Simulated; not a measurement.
# CsSnBr3 (cubic perovskite type): Wannier runs under varied settings, part 2 of 2

Which of these Wannier inputs for CsSnBr3 (cubic perovskite type) end well? Each is run as it stands.

Plane waves, PAW; the settings change from run to run, as each input shows; no spin-orbit coupling unless a run is so named. Earlier steps stand in the parts before.

## (5) Run 4

Input file input.yaml:

```yaml
crystal:
  lattice:
    - [5.8411486971, 0.0, 0.0]
    - [0.0, 5.8411486971, 0.0]
    - [0.0, 0.0, 5.8411486971]
  atoms:
    - { symbol: Cs, position: [0.0, 0.0, 0.0] }
    - { symbol: Sn, position: [0.5, 0.5, 0.5] }
    - { symbol: Br, position: [0.5, 0.5, 0.0] }
    - { symbol: Br, position: [0.5, 0.0, 0.5] }
    - { symbol: Br, position: [0.0, 0.5, 0.5] }
kpoints:
  mp_grid: { grid: [4, 4, 4] }
  band_path:
    path:
      - [[0.0, 0.0, 0.0], [5.550711439153e-51, 0.5, -4.401396660976e-69], [0.5, 0.5, 5.495294516664e-35], [0.0, 0.0, 0.0], [0.5, 0.5, 0.5], [5.550711439153e-51, 0.5, -4.401396660976e-69]]
      - [[0.5, 0.5, 0.5], [0.5, 0.5, 5.495294516664e-35]]
    npoints: 10
hamiltonian:
  xc: pbe
scf:
  occupations: { method: fixed }
  n_extra_bands: 11
output:
  forces: false
  stress: false
  eigenvalues: true
  wannier:
    kmesh: [4, 4, 4]
    projections:
      - { species: Sn, l: s, shell: 5 }
      - { species: Cs, l: s, shell: 6 }
      - { species: Br, l: p, shell: 4 }
    minimise: true
    write_hr: true
    conv_tol: 1.0e-08
    max_iter: 1000
    disentanglement: { window: [-5.47, 17.03], frozen_window: [-2.47, 5.83] }
  write_density: true
  write_potential: true
  elf: true
  volumetric_format: npy
```

Launch:

```console
dft run input.yaml --threads 4 --pin off --max-ram 5529MiB --backend cpu --events-out ev --progress --plain --runs-dir out
```

Standard output:

```text
Warning: RAYON_NUM_THREADS=4 ignored (pool sized by the plan → 4); use --threads N
scf.n_extra_bands = 11 over 22 filled bands (N_el = 44.0): the run solves 33 bands
Engine: dft, x86_64-unknown-linux-gnu
Pseudopotentials: kind: paw
Pseudopotential: Cs, paw, valence charge 9, recommended cutoff 420 eV (normal), Cs.paw
Pseudopotential: Sn, paw, valence charge 14, recommended cutoff 420 eV (normal), Sn.paw
Pseudopotential: Br, paw, valence charge 7, recommended cutoff 420 eV (normal), Br.paw
Functional definition: PBE
  parameter kappa = 0.804
  parameter beta = 0.06672455060314922
  exchange = pbe_x(kappa = kappa, mu = beta*pi^2/3)
  correlation = pbe_c(beta = beta)
Crystal: 5 atoms, lattice volume = 199.294 Å³
Basis set: ecut = 420 eV, 3887 PW (Γ)
Bands: 33, of which v1, the nominal top of the filled ones, is band 22 counted from 1 (21 counted from 0)
Symmetry: 48 space group operations
Space group: Pm-3m (ITA 221), of the structure as read, at distance tolerance 5.8e-5 Å
k-points: 10 of 64
Non-local potential: Cs, projectors of the file, l = 0: 3, l = 1: 2, l = 2: 2, l = 3: 2
Non-local potential: Sn, projectors of the file, l = 0: 2, l = 1: 2, l = 2: 2, l = 3: 2
Non-local potential: Br, projectors of the file, l = 0: 2, l = 1: 2, l = 2: 2
PAW form: soft (Blöchl's): semilocal exchange-correlation on the pseudo side does not see the compensation charge
PAW one-centre angular grid: Cs, 194 points (default); XC on 64 Gauss nodes
PAW one-centre angular grid: Sn, 590 points (default); XC on 64 Gauss nodes
PAW one-centre angular grid: Br, 110 points (default); XC on 64 Gauss nodes
Initial density: superposition of atomic densities (neutral atoms: chi_scale 0, normalization atom), corrected by the library's trained network
Initial wavefunctions: pseudopotential atomic-orbital guess
Functional: x = pbe(κ = 0.804, μ = 0.2195149727645171), c = pbe(β = 0.06672455060314922)
SCF iter   1: F=—  HF=-20050.678661 eV  |F-HF|=—  |Δ(HF+E_count)|=         —  Δρ=1.34e-3  dr2=8.49e-3  ethr=1.77e-3  ⟨swp⟩=5.1  Hψ=1358  notcnv=0  defer=70
preconditioner: auto → Resta (q_TF=auto, 2.121 Å⁻¹)  ε∞=3.0  [insulator: Δε(μ)=0.524 eV  Ē_g=9.417 eV  n_scr=26 (ndim 8)  ℏωp=13.4 eV  f_vac=0.047  ε∞_Penn≈3.0]
SCF iter   2: F=—  HF=-20050.677385 eV  |F-HF|=—  |Δ(HF+E_count)|=   1.28e-3  Δρ=6.58e-4  dr2=2.11e-3  ethr=1.93e-5  ⟨swp⟩=2.7  Hψ=589  notcnv=0  defer=89
SCF iter   3: F=—  HF=-20050.676856 eV  |F-HF|=—  |Δ(HF+E_count)|=   5.29e-4  Δρ=1.74e-4  dr2=1.72e-4  ethr=4.79e-6  ⟨swp⟩=3.2  Hψ=493  notcnv=0  defer=88
SCF iter   4: F=—  HF=-20050.676817 eV  |F-HF|=—  |Δ(HF+E_count)|=   3.89e-5  Δρ=6.51e-5  dr2=2.06e-5  ethr=3.91e-7  ⟨swp⟩=2.3  Hψ=482  notcnv=0  defer=87
SCF iter   5: F=—  HF=-20050.676820 eV  |F-HF|=—  |Δ(HF+E_count)|=   2.98e-6  Δρ=2.14e-5  dr2=1.80e-6  ethr=4.67e-8  ⟨swp⟩=2.2  Hψ=442  notcnv=0  defer=70
SCF iter   6: F=-20050.676821 eV  HF=-20050.676821 eV  |F-HF|=4.64e-8  |Δ(HF+E_count)|=   6.03e-7  Δρ=4.21e-6  dr2=3.95e-8  ethr=2.27e-10  ⟨swp⟩=12.0  Hψ=2191  notcnv=0
SCF 1 converged in 6 iterations: F = -20050.676821 eV  dr2 = 3.95e-8
NSCF: frozen V_eff on 62 k-points
NSCF: frozen V_eff on 13 k-points
the Wannier pass solved 13 of the 64 points of its mesh, and has the states at the others by symmetry: states obtained by the crystal's operations at points that were solved too leave a residual of 2.01e-13 eV (read by the count's bands and the next), within 4.17e-6 eV
NSCF: frozen V_eff on 13 k-points
the Wannier pass solved 13 of the 64 points of its mesh, and has the states at the others by symmetry: states obtained by the crystal's operations at points that were solved too leave a residual of 2.30e-13 eV (read by the count's bands and the next), within 4.17e-6 eV
NSCF: frozen V_eff on 13 k-points
the Wannier pass solved 13 of the 64 points of its mesh, and has the states at the others by symmetry: states obtained by the crystal's operations at points that were solved too leave a residual of 4.02e-13 eV (read by the count's bands and the next), within 4.17e-6 eV
SCF converged after 6 iterations
Free energy (F): -20050.676821 eV
Harris-Foulkes:  -20050.676821 eV  (|F-HF|=4.64e-8)
Internal energy: -20050.676821 eV  (E = F + TS)
E sigma→0 (E₀):  -20050.676821 eV
Fermi energy:    4.525384 eV
--- Per-component energies (eV) ---
  E_band       = -289.146835
  E_kinetic    = 726.586913
  E_local      = -2536.255380  (includes V_loc(G=0)·N_el)
  E_nonlocal   = 207.856835
  E_hartree    = 1124.669971
  E_xc         = -1351.459230
  E_vxc        = -533.885699  (∫ρ·V_xc dr)
  E_paw        = -15938.104438  (= ΣΔE_a)
  E_vpaw       = -402.791107  (= ΣTr[D̂ρ^β])
  E_aug_tail   = -0.000002  (compensation charges beyond the density's cutoff)
  E_ewald      = -2283.971490
  E_smearing   = -0.000000  (= −TS)
  E_closure    = 0.000000  (closes the sum)
  Σ components = -20050.676821   (vs F -20050.676821, Δ=0.00e0)
--- Band table (eV; the first three rows and the last of 10) ---
  k-point 0: bands = ["-17.7271", "-17.6923", "-17.6923", "-17.6661", "-17.6661", "-17.6661", "-11.0827", "-10.5607", "-10.5607", "-4.5279", "-4.5279", "-4.5279", "-1.7421", "-0.6926", "-0.6926", "-0.6926", "1.5338", "1.5338", "1.5338", "1.6644", "1.6644", "1.6644", "6.7772", "7.8200", "7.8200", "8.4676", "8.4676", "8.4676", "9.4372", "9.4372", "9.4372", "11.1660", "11.1660"]
  k-point 1: bands = ["-17.7265", "-17.6923", "-17.6894", "-17.6662", "-17.6662", "-17.6661", "-11.0252", "-10.6339", "-10.5597", "-4.5211", "-4.5211", "-4.5210", "-2.4675", "-0.6473", "-0.6473", "0.4133", "1.4543", "1.4543", "1.4654", "1.5985", "1.5985", "1.7692", "7.3469", "7.7462", "8.2070", "8.2722", "8.6886", "8.7644", "8.7644", "9.4861", "9.4861", "10.4730", "11.3867"]
  k-point 2: bands = ["-17.7259", "-17.6923", "-17.6865", "-17.6663", "-17.6663", "-17.6661", "-10.9297", "-10.7452", "-10.5587", "-4.5146", "-4.5143", "-4.5143", "-2.8370", "-0.5984", "-0.5984", "0.8619", "1.3592", "1.3592", "1.4003", "1.5481", "1.5481", "2.5406", "6.0093", "8.2106", "8.8451", "8.8601", "8.8714", "8.8714", "9.1427", "9.6870", "10.2272", "10.2272", "10.4535"]
  k-point 9: bands = ["-17.7241", "-17.6835", "-17.6835", "-17.6665", "-17.6665", "-17.6665", "-10.7417", "-10.7417", "-10.7417", "-4.5651", "-4.5651", "-4.5651", "-4.2508", "0.7745", "0.7745", "0.7745", "1.2402", "1.2402", "2.0303", "2.0303", "2.0303", "4.5254", "5.0278", "5.0278", "5.0278", "8.2627", "8.8735", "8.8735", "8.8735", "10.1341", "10.1341", "11.7833", "11.7833"]
WARN: one of the run's output files is refused, and neither it nor the files that depend on it are written in full: <dir> frozen window holds 12 > num_wann = 11 bands at ik = 42 (ik counts from 0, the k-points of the .win, .mmn and .eig files from 1)
Error: frozen window holds 12 > num_wann = 11 bands at ik = 42 (ik counts from 0, the k-points of the .win, .mmn and .eig files from 1)
```

It took 10 s on 4 threads of Intel Xeon at 2.60GHz (Ice Lake), shared host; peak memory 0.71 GiB.

**Diagnosis.** The run stopped with an error. The frozen window holds more states than there are functions. Cure: project on all shells that make up the frozen bands, or narrow the frozen window.

## (6) Run 5

Changes to input.yaml since step 5:

```diff
@@ -37,6 +37,2 @@
     max_iter: 1000
-    disentanglement: { window: [-5.47, 17.03], frozen_window: [-2.47, 5.83] }
-  write_density: true
-  write_potential: true
-  elf: true
-  volumetric_format: npy
+    disentanglement: { window: [-20.05, 22.87], frozen_window: [-2.44, 6.06] }
```

Launch:

```console
dft run input.yaml --threads 4 --pin off --max-ram 5529MiB --backend cpu --events-out ev --progress --plain --runs-dir out
```

Standard output:

```text
Warning: RAYON_NUM_THREADS=4 ignored (pool sized by the plan → 4); use --threads N
scf.n_extra_bands = 11 over 22 filled bands (N_el = 44.0): the run solves 33 bands
Engine: dft, x86_64-unknown-linux-gnu
Pseudopotentials: kind: paw
Pseudopotential: Cs, paw, valence charge 9, recommended cutoff 420 eV (normal), Cs.paw
Pseudopotential: Sn, paw, valence charge 14, recommended cutoff 420 eV (normal), Sn.paw
Pseudopotential: Br, paw, valence charge 7, recommended cutoff 420 eV (normal), Br.paw
Functional definition: PBE
  parameter kappa = 0.804
  parameter beta = 0.06672455060314922
  exchange = pbe_x(kappa = kappa, mu = beta*pi^2/3)
  correlation = pbe_c(beta = beta)
Crystal: 5 atoms, lattice volume = 199.294 Å³
Basis set: ecut = 420 eV, 3887 PW (Γ)
Bands: 33, of which v1, the nominal top of the filled ones, is band 22 counted from 1 (21 counted from 0)
Symmetry: 48 space group operations
Space group: Pm-3m (ITA 221), of the structure as read, at distance tolerance 5.8e-5 Å
k-points: 10 of 64
Non-local potential: Cs, projectors of the file, l = 0: 3, l = 1: 2, l = 2: 2, l = 3: 2
Non-local potential: Sn, projectors of the file, l = 0: 2, l = 1: 2, l = 2: 2, l = 3: 2
Non-local potential: Br, projectors of the file, l = 0: 2, l = 1: 2, l = 2: 2
PAW form: soft (Blöchl's): semilocal exchange-correlation on the pseudo side does not see the compensation charge
PAW one-centre angular grid: Cs, 194 points (default); XC on 64 Gauss nodes
PAW one-centre angular grid: Sn, 590 points (default); XC on 64 Gauss nodes
PAW one-centre angular grid: Br, 110 points (default); XC on 64 Gauss nodes
Initial density: superposition of atomic densities (neutral atoms: chi_scale 0, normalization atom), corrected by the library's trained network
Initial wavefunctions: pseudopotential atomic-orbital guess
Functional: x = pbe(κ = 0.804, μ = 0.2195149727645171), c = pbe(β = 0.06672455060314922)
SCF iter   1: F=—  HF=-20050.678661 eV  |F-HF|=—  |Δ(HF+E_count)|=         —  Δρ=1.34e-3  dr2=8.49e-3  ethr=1.77e-3  ⟨swp⟩=5.1  Hψ=1358  notcnv=0  defer=70
preconditioner: auto → Resta (q_TF=auto, 2.121 Å⁻¹)  ε∞=3.0  [insulator: Δε(μ)=0.524 eV  Ē_g=9.417 eV  n_scr=26 (ndim 8)  ℏωp=13.4 eV  f_vac=0.047  ε∞_Penn≈3.0]
SCF iter   2: F=—  HF=-20050.677385 eV  |F-HF|=—  |Δ(HF+E_count)|=   1.28e-3  Δρ=6.58e-4  dr2=2.11e-3  ethr=1.93e-5  ⟨swp⟩=2.7  Hψ=589  notcnv=0  defer=89
SCF iter   3: F=—  HF=-20050.676856 eV  |F-HF|=—  |Δ(HF+E_count)|=   5.29e-4  Δρ=1.74e-4  dr2=1.72e-4  ethr=4.79e-6  ⟨swp⟩=3.2  Hψ=493  notcnv=0  defer=88
SCF iter   4: F=—  HF=-20050.676817 eV  |F-HF|=—  |Δ(HF+E_count)|=   3.89e-5  Δρ=6.51e-5  dr2=2.06e-5  ethr=3.91e-7  ⟨swp⟩=2.3  Hψ=482  notcnv=0  defer=87
SCF iter   5: F=—  HF=-20050.676820 eV  |F-HF|=—  |Δ(HF+E_count)|=   2.98e-6  Δρ=2.14e-5  dr2=1.80e-6  ethr=4.67e-8  ⟨swp⟩=2.2  Hψ=442  notcnv=0  defer=70
SCF iter   6: F=-20050.676821 eV  HF=-20050.676821 eV  |F-HF|=4.64e-8  |Δ(HF+E_count)|=   6.03e-7  Δρ=4.21e-6  dr2=3.95e-8  ethr=2.27e-10  ⟨swp⟩=12.0  Hψ=2191  notcnv=0
SCF 1 converged in 6 iterations: F = -20050.676821 eV  dr2 = 3.95e-8
NSCF: frozen V_eff on 62 k-points
NSCF: frozen V_eff on 13 k-points
the Wannier pass solved 13 of the 64 points of its mesh, and has the states at the others by symmetry: states obtained by the crystal's operations at points that were solved too leave a residual of 2.01e-13 eV (read by the count's bands and the next), within 4.17e-6 eV
NSCF: frozen V_eff on 13 k-points
the Wannier pass solved 13 of the 64 points of its mesh, and has the states at the others by symmetry: states obtained by the crystal's operations at points that were solved too leave a residual of 2.30e-13 eV (read by the count's bands and the next), within 4.17e-6 eV
NSCF: frozen V_eff on 13 k-points
the Wannier pass solved 13 of the 64 points of its mesh, and has the states at the others by symmetry: states obtained by the crystal's operations at points that were solved too leave a residual of 4.02e-13 eV (read by the count's bands and the next), within 4.17e-6 eV
NSCF: frozen V_eff on 13 k-points
the Wannier pass solved 13 of the 64 points of its mesh, and has the states at the others by symmetry: states obtained by the crystal's operations at points that were solved too leave a residual of 5.00e-13 eV (read by the count's bands and the next), within 4.17e-6 eV
SCF converged after 6 iterations
Free energy (F): -20050.676821 eV
Harris-Foulkes:  -20050.676821 eV  (|F-HF|=4.64e-8)
Internal energy: -20050.676821 eV  (E = F + TS)
E sigma→0 (E₀):  -20050.676821 eV
Fermi energy:    4.525384 eV
--- Per-component energies (eV) ---
  E_band       = -289.146835
  E_kinetic    = 726.586913
  E_local      = -2536.255380  (includes V_loc(G=0)·N_el)
  E_nonlocal   = 207.856835
  E_hartree    = 1124.669971
  E_xc         = -1351.459230
  E_vxc        = -533.885699  (∫ρ·V_xc dr)
  E_paw        = -15938.104438  (= ΣΔE_a)
  E_vpaw       = -402.791107  (= ΣTr[D̂ρ^β])
  E_aug_tail   = -0.000002  (compensation charges beyond the density's cutoff)
  E_ewald      = -2283.971490
  E_smearing   = -0.000000  (= −TS)
  E_closure    = 0.000000  (closes the sum)
  Σ components = -20050.676821   (vs F -20050.676821, Δ=0.00e0)
--- Band table (eV; the first three rows and the last of 10) ---
  k-point 0: bands = ["-17.7271", "-17.6923", "-17.6923", "-17.6661", "-17.6661", "-17.6661", "-11.0827", "-10.5607", "-10.5607", "-4.5279", "-4.5279", "-4.5279", "-1.7421", "-0.6926", "-0.6926", "-0.6926", "1.5338", "1.5338", "1.5338", "1.6644", "1.6644", "1.6644", "6.7772", "7.8200", "7.8200", "8.4676", "8.4676", "8.4676", "9.4372", "9.4372", "9.4372", "11.1660", "11.1660"]
  k-point 1: bands = ["-17.7265", "-17.6923", "-17.6894", "-17.6662", "-17.6662", "-17.6661", "-11.0252", "-10.6339", "-10.5597", "-4.5211", "-4.5211", "-4.5210", "-2.4675", "-0.6473", "-0.6473", "0.4133", "1.4543", "1.4543", "1.4654", "1.5985", "1.5985", "1.7692", "7.3469", "7.7462", "8.2070", "8.2722", "8.6886", "8.7644", "8.7644", "9.4861", "9.4861", "10.4730", "11.3867"]
  k-point 2: bands = ["-17.7259", "-17.6923", "-17.6865", "-17.6663", "-17.6663", "-17.6661", "-10.9297", "-10.7452", "-10.5587", "-4.5146", "-4.5143", "-4.5143", "-2.8370", "-0.5984", "-0.5984", "0.8619", "1.3592", "1.3592", "1.4003", "1.5481", "1.5481", "2.5406", "6.0093", "8.2106", "8.8451", "8.8601", "8.8714", "8.8714", "9.1427", "9.6870", "10.2272", "10.2272", "10.4535"]
  k-point 9: bands = ["-17.7241", "-17.6835", "-17.6835", "-17.6665", "-17.6665", "-17.6665", "-10.7417", "-10.7417", "-10.7417", "-4.5651", "-4.5651", "-4.5651", "-4.2508", "0.7745", "0.7745", "0.7745", "1.2402", "1.2402", "2.0303", "2.0303", "2.0303", "4.5254", "5.0278", "5.0278", "5.0278", "8.2627", "8.8735", "8.8735", "8.8735", "10.1341", "10.1341", "11.7833", "11.7833"]
WARN: one of the run's output files is refused, and neither it nor the files that depend on it are written in full: <dir> frozen window holds 12 > num_wann = 11 bands at ik = 42 (ik counts from 0, the k-points of the .win, .mmn and .eig files from 1)
Error: frozen window holds 12 > num_wann = 11 bands at ik = 42 (ik counts from 0, the k-points of the .win, .mmn and .eig files from 1)
```

It took 16 s on 4 threads of Intel Xeon at 2.60GHz (Ice Lake), shared host; peak memory 0.88 GiB.

Diagnosis: It ended in an error. The frozen window holds more states than there are functions. Fix: project on all shells that make up the frozen bands, or narrow the frozen window.

## (7) How the runs ended

The summary covers parts 1 to 2.

| run | settings | ended | fault | time |
| --- | --- | --- | --- | --- |
| 1 | PBE, 11 functions, 4×4×4, window -5.47 to 17.03 eV, frozen -2.47 to 5.83 eV | stopped by an error | the frozen window holds more states than there are functions | 10 s |
| 2 | r2SCAN, 11 functions, 4×4×4, window -5.56 to 17.12 eV, frozen -2.56 to 5.92 eV | stopped by an error | the frozen window holds more states than there are functions | 17 s |
| 3 | PBE, 7 functions, 4×4×4, window -5.47 to 17.03 eV, frozen -2.47 to 5.83 eV | refused | f orbitals are asked of an element that binds none here | 0.1 s |
| 4 | PBE, 11 functions, 4×4×4, window -5.47 to 17.03 eV, frozen -2.47 to 5.83 eV | stopped by an error | the frozen window holds more states than there are functions | 10 s |
| 5 | PBE, 11 functions, 4×4×4, window -20.05 to 22.87 eV, frozen -2.44 to 6.06 eV | stopped by an error | the frozen window holds more states than there are functions | 16 s |

In words: 4 stopped by an error, 1 refused. No run passed without a fault or warning, so no result is quoted.
